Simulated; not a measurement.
**PaSb (antiNiAs): how the settings move a single-point run**

Aim: see which settings change the result for PaSb (antiNiAs), by how much, and at what cost.

Program: an electronic-structure code. Level of theory: reference: DFT PBEsol, scalar-relativistic, plane waves, PAW. These are calculated values, not measurements.

### Step 1. The starting structure

Symmetry: P6_3/mmc, No. 194, hexagonal system. The conventional cell has a = 4.031 Å, b = 4.031 Å, c = 7.874 Å, α = 90.00°, β = 90.00°, γ = 120.00°. Around Pa (site symmetry -6m2) lie 6 Sb at 3.05 Å. Around Sb (site symmetry -3m) lie 6 Pa at 3.05 Å.

Coordinates:

```xyz
4
Lattice="4.0307 0.0000 0.0000 -2.0153 3.4907 0.0000 0.0000 0.0000 7.8741" Properties=species:S:1:pos:R:3 pbc="T T T"
Pa    0.0000    2.3271    1.9685
Pa    2.0153    1.1636    5.9056
Sb    0.0000    0.0000    0.0000
Sb    0.0000    0.0000    3.9371
```

### Step 2. Baseline

input.yaml

```yaml
crystal:
  lattice:
    - [4.0306878701, 0.0, 0.0]
    - [-2.015343935, 3.4906780902, 0.0]
    - [0.0, 0.0, 7.8741423367]
  atoms:
    - { symbol: Pa, position: [0.3333333333, 0.6666666667, 0.25], spin: 0.05 }
    - { symbol: Pa, position: [0.6666666667, 0.3333333333, 0.75], spin: 0.05 }
    - { symbol: Sb, position: [0.0, 0.0, 0.0] }
    - { symbol: Sb, position: [0.0, 0.0, 0.5] }
basis:
  ecutwfc: 420
  ecutrho_ratio: 4
kpoints:
  mp_grid: { grid: [10, 10, 4] }
  band_path:
    path:
      - [[0.0, 0.0, 0.0], [0.5, 0.0, 0.0], [0.33333333, 0.33333333, 0.0], [0.0, 0.0, 0.0], [0.0, 0.0, 0.5], [0.5, 0.0, 0.5], [0.33333333, 0.33333333, 0.5], [0.0, 0.0, 0.5]]
      - [[0.5, 0.0, 0.5], [0.5, 0.0, 0.0]]
      - [[0.33333333, 0.33333333, 0.5], [0.33333333, 0.33333333, 0.0]]
    npoints: 14
hamiltonian:
  xc: pbesol
scf:
  occupations: { method: gaussian, width: 0.05 }
  lower_state_search: "off"
  n_extra_bands: 31
output:
  forces: true
  stress: true
  eigenvalues: true
  populations: true
  hubbard: { sites: [{ species: Pa, l: f }] }
  dos: { projected: true, de: 0.02, nscf_kmesh: { grid: [15, 15, 6] } }
  bader: false
  write_density: true
  write_potential: true
  elf: true
  volumetric_format: npy
magnetization:
  spin_polarized: true
checkpoint:
  read: start.run
  write: ck
  compress: false
  write_wavefunctions: false
  write_every: 100000
```

The run is started by

```bash
dft run input.yaml --threads 4 --pin off --max-ram 4096MiB --backend cpu --events-out ev --progress --plain --runs-dir out
```

Excerpt of the output:

```text
[...]
Basis set: ecut = 420 eV, 2151 PW (Γ), exchange–correlation on 54×54×108 points (8 copies of the dense FFT grid, shifted against one another)
[...]
Magnetic group: BNS 194.263 (UNI 1493), of the structure as read, at distance tolerance 4.8e-5 Å
k-points: 42 of 400
[...]
SCF iter   1: F=—  HF=-39751.295874 eV  |F-HF|=—  |Δ(HF+E_count)|=         —  Δρ=5.50e-7 (↑5.50e-7 ↓5.36e-7)  dr2=1.11e-9  dr2_m=9.55e-14  M=0.000 μB ∫|m|=0.000 μB  β_m=0.30  ethr=1.11e-7  ⟨swp⟩=3.8  Hψ=35914  notcnv=0
[...]
preconditioner: auto → Kerker (q_TF=auto, 2.435 Å⁻¹)  [metal: Δε(μ)=0.022 eV  Ē_g=13.686 eV  σ=0.050 eV  W_gap=0.24  n_scr=36 (ndim 8)  ℏωp=20.0 eV  f_vac=0.000  D(μ)=7.01/eV (n_scr^D=68)]
[...]
SCF iter   2: F=-39751.295873 eV  HF=-39751.295873 eV  |F-HF|=1.31e-10  |Δ(HF+E_count)|=   4.93e-7  Δρ=1.83e-7 (↑1.83e-7 ↓1.76e-7)  dr2=1.21e-10  dr2_m=1.86e-14  M=0.000 μB ∫|m|=0.000 μB  ethr=1.98e-12  ⟨swp⟩=12.8  Hψ=27193  notcnv=0
[...]
SCF converged after 2 iterations
Magnetization: 0.0000 μB (28.0000 up, 28.0000 down)
[...]
Free energy (F): -39751.295873 eV
[...]
E sigma→0 (E₀):  -39751.291491 eV
[...]
Fermi energy:    14.509541 eV
[...]
  P = ⅓ Tr σ = 0.0001 GPa (0.001 kbar)
[...]
```

Wall time 34 s (4 threads of Arm Neoverse V1, shared host); peak memory 1.1 GiB.

### Step 3. Again, with mixing.algorithm msr1, mixing.beta 0.5, mixing.ndim 2, lower_state_search left to its default

input.yaml

```yaml
crystal:
  lattice:
    - [4.030687870081, -2.886757008921e-11, 0.0]
    - [-2.015343935016, 3.490678090231, 0.0]
    - [0.0, 0.0, 7.8741423367]
  atoms:
    - { symbol: Pa, position: [0.3333333333333, 0.6666666666667, 0.25], spin: 2.0 }
    - { symbol: Pa, position: [0.6666666666667, 0.3333333333333, 0.75], spin: 2.0 }
    - { symbol: Sb, position: [0.0, 0.0, 0.0] }
    - { symbol: Sb, position: [0.0, 0.0, 0.5] }
basis:
  ecutwfc: 420
  ecutrho_ratio: 4
kpoints:
  mp_grid: { grid: [10, 10, 4] }
hamiltonian:
  xc: pbesol
scf:
  occupations: { method: gaussian, width: 0.05 }
  mixing: { algorithm: msr1, beta: 0.5, ndim: 2 }
output:
  forces: true
  stress: true
magnetization:
  spin_polarized: true
```

The run is started by

```bash
dft run input.yaml --threads 4 --pin off --max-ram 4096MiB --backend cpu --events-out ev --progress --plain --runs-dir out
```

Standard output, cut to the lines that bear on the results:

```text
Warning: RAYON_NUM_THREADS=4 ignored (pool sized by the plan → 4); use --threads N
band count auto-derived: 46 (N_el = 56.0; filled up to band 28; 36 by the electrons, moments and atoms)
[...]
Pseudopotentials: kind: paw
Pseudopotential: Pa, paw, valence charge 13, recommended cutoff 420 eV (normal), Pa.paw
Pseudopotential: Sb, paw, valence charge 15, recommended cutoff 420 eV (normal), Sb.paw
Functional definition: PBEsol
[...]
Crystal: 4 atoms, lattice volume = 110.788 Å³
Basis set: ecut = 420 eV, 2151 PW (Γ), exchange–correlation on 54×54×108 points (8 copies of the dense FFT grid, shifted against one another)
Bands: 46, of which v1, the nominal top of the filled ones, is band 28 counted from 1 (27 counted from 0)
Symmetry: 24 space group operations
Space group: P63/mmc (ITA 194), of the structure as read, at distance tolerance 4.8e-5 Å
Magnetic group: BNS 194.263 (UNI 1493), of the structure as read, at distance tolerance 4.8e-5 Å
k-points: 42 of 400
[...]
Starting moments: Σ|m| = 4 μB on 2 of 4 sites
[...]
SCF iter   1: F=—  HF=-39751.567565 eV  |F-HF|=—  |Δ(HF+E_count)|=         —  Δρ=4.14e-2 (↑4.14e-2 ↓2.33e-2)  dr2=1.23e0  dr2_m=9.43e-1  M=1.270 μB ∫|m|=1.376 μB  β_m=0.50  ethr=2.20e-3  ⟨swp⟩=1.0  Hψ=20771  notcnv=0
[...]
spin=Collinear: Kerker preconditioning applied to the charge; magnetization (m = ρ↑ − ρ↓) channel mixes plain (no charge-response kernel on spin).
[...]
SCF iter  15: F=-39751.295873 eV  HF=-39751.295873 eV  |F-HF|=7.64e-10  |Δ(HF+E_count)|=  9.68e-10  Δρ=5.00e-7 (↑2.90e-7 ↓5.00e-7)  dr2=8.35e-10  dr2_m=3.99e-11  M=0.000 μB ∫|m|=0.000 μB  ethr=7.48e-12  ⟨swp⟩=1.7  Hψ=10075  notcnv=0
[...]
WARN: the starting moments were not kept: the SCF closed with an absolute magnetisation of 5.6e-5 μB, where they sum to 4 μB in size (2 sites). That is at most 0.1 of that sum. Measured as dr2_m measures the in/out step, that magnetisation stands 3.9e-10 eV from none, at or under the [...]
SCF converged after 15 iterations
Magnetization: 0.0001 μB (28.0000 up, 28.0000 down)
Absolute magnetization: 0.0001 μB (∫|ρ↑−ρ↓|, with the PAW one-centre terms)
Spin contamination: 0.0000 ħ² per cell (⟨S²⟩ above its minimum at these occupations)
Per-site moments (μB) at R_I (Å): [(1.9144893759500513e-5, 1.2573209709324282), (1.91448937594944e-5, 1.2573209709324282), (-8.368466581304572e-7, 1.2573209709324282), (-8.368466581686338e-7, 1.2573209709324282)]
Free energy (F): -39751.295873 eV
[...]
E sigma→0 (E₀):  -39751.291491 eV
Entropy (-TS):   -0.008765 eV (-2.191 meV/atom)
Fermi energy:    14.509532 eV
[...]
--- Forces (eV/Å), atoms counted from 1 ---
  atom   1  Pa    -0.00000000    -0.00000000     0.00000000
  atom   2  Pa     0.00000000     0.00000000    -0.00000000
  atom   3  Sb    -0.00000000    -0.00000000    -0.00000000
  atom   4  Sb    -0.00000000    -0.00000000     0.00000000
[...]
--- Stress (GPa, compression-positive) ---
       -0.049120       0.000000      -0.000000
        0.000000      -0.049120      -0.000000
       -0.000000      -0.000000       0.098544
  P = ⅓ Tr σ = 0.0001 GPa (0.001 kbar)
```

It took 13 s on 4 threads of Arm Neoverse V1, shared host; peak memory 0.67 GiB.

The changed input (mixing and search for lower states) leaves the energy the same to the digits printed.

### Step 4. Variant: mp_grid.grid [3, 3, 1], lower_state_search left to its default

input.yaml

```yaml
crystal:
  lattice:
    - [4.030687870081, -2.886757008921e-11, 0.0]
    - [-2.015343935016, 3.490678090231, 0.0]
    - [0.0, 0.0, 7.8741423367]
  atoms:
    - { symbol: Pa, position: [0.3333333333333, 0.6666666666667, 0.25], spin: 2.0 }
    - { symbol: Pa, position: [0.6666666666667, 0.3333333333333, 0.75], spin: 2.0 }
    - { symbol: Sb, position: [0.0, 0.0, 0.0] }
    - { symbol: Sb, position: [0.0, 0.0, 0.5] }
basis:
  ecutwfc: 420
  ecutrho_ratio: 4
kpoints:
  mp_grid: { grid: [3, 3, 1] }
hamiltonian:
  xc: pbesol
scf:
  occupations: { method: gaussian, width: 0.05 }
output:
  forces: true
  stress: true
magnetization:
  spin_polarized: true
```

The run is started by

```bash
dft run input.yaml --threads 4 --pin off --max-ram 4096MiB --backend cpu --events-out ev --progress --plain --runs-dir out
```

Standard output, cut to the lines that bear on the results:

```text
Warning: RAYON_NUM_THREADS=4 ignored (pool sized by the plan → 4); use --threads N
band count auto-derived: 46 (N_el = 56.0; filled up to band 28; 36 by the electrons, moments and atoms)
[...]
[... 4 set-up lines as earlier in the session ...]
[...]
Crystal: 4 atoms, lattice volume = 110.788 Å³
Basis set: ecut = 420 eV, 2151 PW (Γ), exchange–correlation on 54×54×108 points (8 copies of the dense FFT grid, shifted against one another)
Bands: 46, of which v1, the nominal top of the filled ones, is band 28 counted from 1 (27 counted from 0)
[... 2 set-up lines as earlier in the session ...]
[...]
SCF converged after 10 iterations
Magnetization: 2.4444 μB (29.2222 up, 26.7778 down)
Absolute magnetization: 2.5438 μB (∫|ρ↑−ρ↓|, with the PAW one-centre terms)
Spin contamination: 0.0083 ħ² per cell (⟨S²⟩ above its minimum at these occupations)
Per-site moments (μB) at R_I (Å): [(0.8657086308069749, 1.2573209709324282), (0.8657086308069749, 1.2573209709324282), (-0.018108230991741588, 1.2573209709324282), (-0.018108230991741494, 1.2573209709324282)]
Free energy (F): -39750.912945 eV
[...]
E sigma→0 (E₀):  -39750.905605 eV
Entropy (-TS):   -0.014680 eV (-3.670 meV/atom)
Fermi energy:    14.543304 eV
[...]
--- Forces (eV/Å), atoms counted from 1 ---
  atom   1  Pa     0.00000000    -0.00000000     0.00000000
  atom   2  Pa    -0.00000000     0.00000000    -0.00000000
  atom   3  Sb    -0.00000000     0.00000000    -0.00000000
  atom   4  Sb    -0.00000000    -0.00000000     0.00000000
[...]
--- Stress (GPa, compression-positive) ---
        0.873897       0.000000      -0.000000
        0.000000       0.873897      -0.000000
       -0.000000      -0.000000       3.725090
  P = ⅓ Tr σ = 1.8243 GPa (18.243 kbar)
```

It took 1.8 s on 4 threads of Arm Neoverse V1, shared host; peak memory 0.41 GiB.

Changing the k-point mesh and search for lower states moves the energy by +95.7 meV/atom, and the pressure goes from 0.0 to 1.8 GPa and the absolute moment goes from 0.00 to 2.54 μB. These settings are too coarse to quote as the system's properties.

### Step 5. Variant: basis.precision f64, eigensolver.kind davidson, lower_state_search left to its default

input.yaml

```yaml
crystal:
  lattice:
    - [4.030687870081, -2.886757008921e-11, 0.0]
    - [-2.015343935016, 3.490678090231, 0.0]
    - [0.0, 0.0, 7.8741423367]
  atoms:
    - { symbol: Pa, position: [0.3333333333333, 0.6666666666667, 0.25], spin: 2.0 }
    - { symbol: Pa, position: [0.6666666666667, 0.3333333333333, 0.75], spin: 2.0 }
    - { symbol: Sb, position: [0.0, 0.0, 0.0] }
    - { symbol: Sb, position: [0.0, 0.0, 0.5] }
basis:
  ecutwfc: 420
  ecutrho_ratio: 4
  precision: f64
kpoints:
  mp_grid: { grid: [10, 10, 4] }
hamiltonian:
  xc: pbesol
scf:
  occupations: { method: gaussian, width: 0.05 }
  eigensolver: { kind: davidson }
output:
  forces: true
  stress: true
magnetization:
  spin_polarized: true
```

The run is started by

```bash
dft run input.yaml --threads 4 --pin off --max-ram 4096MiB --backend cpu --events-out ev --progress --plain --runs-dir out
```

Standard output, cut to the lines that bear on the results:

```text
Warning: RAYON_NUM_THREADS=4 ignored (pool sized by the plan → 4); use --threads N
band count auto-derived: 46 (N_el = 56.0; filled up to band 28; 36 by the electrons, moments and atoms)
[...]
[... 4 set-up lines as earlier in the session ...]
[...]
Crystal: 4 atoms, lattice volume = 110.788 Å³
Basis set: ecut = 420 eV, 2151 PW (Γ), exchange–correlation on 54×54×108 points (8 copies of the dense FFT grid, shifted against one another)
Bands: 46, of which v1, the nominal top of the filled ones, is band 28 counted from 1 (27 counted from 0)
[... 2 set-up lines as earlier in the session ...]
Magnetic group: BNS 194.263 (UNI 1493), of the structure as read, at distance tolerance 4.8e-5 Å
k-points: 42 of 400
[...]
Starting moments: Σ|m| = 4 μB on 2 of 4 sites
[...]
WARN: the starting moments were not kept: the SCF closed with an absolute magnetisation of 5.2e-5 μB, where they sum to 4 μB in size (2 sites). That is at most 0.1 of that sum. Measured as dr2_m measures the in/out step, that magnetisation stands 3.4e-10 eV from none, at or under the [...]
SCF converged after 12 iterations
Magnetization: 0.0000 μB (28.0000 up, 28.0000 down)
Absolute magnetization: 0.0001 μB (∫|ρ↑−ρ↓|, with the PAW one-centre terms)
Spin contamination: 0.0000 ħ² per cell (⟨S²⟩ above its minimum at these occupations)
Per-site moments (μB) at R_I (Å): [(1.7724746541232392e-5, 1.2573209709324282), (1.7724746541089016e-5, 1.2573209709324282), (-6.892545209582557e-7, 1.2573209709324282), (-6.892545209423772e-7, 1.2573209709324282)]
Free energy (F): -39751.295873 eV
[...]
E sigma→0 (E₀):  -39751.291491 eV
Entropy (-TS):   -0.008765 eV (-2.191 meV/atom)
Fermi energy:    14.509532 eV
[...]
--- Forces (eV/Å), atoms counted from 1 ---
  atom   1  Pa    -0.00000000    -0.00000000     0.00000000
  atom   2  Pa     0.00000000     0.00000000    -0.00000000
  atom   3  Sb    -0.00000000     0.00000000     0.00000000
  atom   4  Sb    -0.00000000     0.00000000     0.00000000
[...]
--- Stress (GPa, compression-positive) ---
       -0.049127       0.000000      -0.000000
        0.000000      -0.049127      -0.000000
       -0.000000      -0.000000       0.098552
  P = ⅓ Tr σ = 0.0001 GPa (0.001 kbar)
```

Run time: 12 s. Hardware: 4 threads of Arm Neoverse V1, shared host; peak memory 0.61 GiB.

The changed input (arithmetic precision, solver and search for lower states) leaves the energy the same to the digits printed.

### Step 6. All runs together

| run | ending | energy change | pressure (GPa) | gap (eV) | abs. moment (μB) | force (eV/Å) | cycles | time |
| --- | --- | --- | --- | --- | --- | --- | --- | --- |
| reference | converged | 0 | 0.0 | 0.00 | 0.00 | 0.00 | - | 34 s (other work) |
| 1: mixing.algorithm msr1, mixing.beta 0.5, mixing.ndim 2, lower_state_search left to its default | converged | 0.0 meV/atom | 0.0 | 0.00 | 0.00 | 0.00 | 15 | 13 s |
| 2: mp_grid.grid [3, 3, 1], lower_state_search left to its default | converged | +95.7 meV/atom | 1.8 | 0.00 | 2.54 | 0.00 | 10 | 1.8 s |
| 3: basis.precision f64, eigensolver.kind davidson, lower_state_search left to its default | converged | 0.0 meV/atom | 0.0 | 0.00 | 0.00 | 0.00 | 12 | 12 s |

Times don't compare one to one where runs were asked for different outputs or read a saved state (see the inputs); cycles count all SCF loops of a run, searches for a lower state included, where those made up much of it.

Residual by cycle in the longest SCF loop of each run; runs are numbered as in the table. The quantity is the density residual dr2, in eV.

```csv
cycle,reference,run 1,run 2,run 3
1,1.1e-9,1.23,1.26,1.21
2,1.2e-10,0.429,0.523,0.747
4,-,0.00946,0.00347,0.0243
5,-,0.00148,0.00158,0.00612
6,-,2.0e-4,1.6e-4,3.0e-4
7,-,8.8e-5,1.3e-5,4.6e-5
9,-,1.8e-6,3.5e-8,5.0e-7
10,-,1.5e-7,8.8e-9,1.3e-7
11,-,7.2e-8,-,2.1e-9
12,-,2.2e-8,-,9.7e-10
14,-,4.2e-9,-,-
15,-,8.4e-10,-,-
```

What this shows: Among the runs that keep the physical model, «mp_grid.grid [3, 3, 1], lower_state_search left to its default» moves the energy most (+95.7 meV/atom). Of the variants the dearest is «mixing.algorithm msr1, mixing.beta 0.5, mixing.ndim 2, lower_state_search left to its default» (13 s), the cheapest «mp_grid.grid [3, 3, 1], lower_state_search left to its default» (1.8 s), on a shared host.
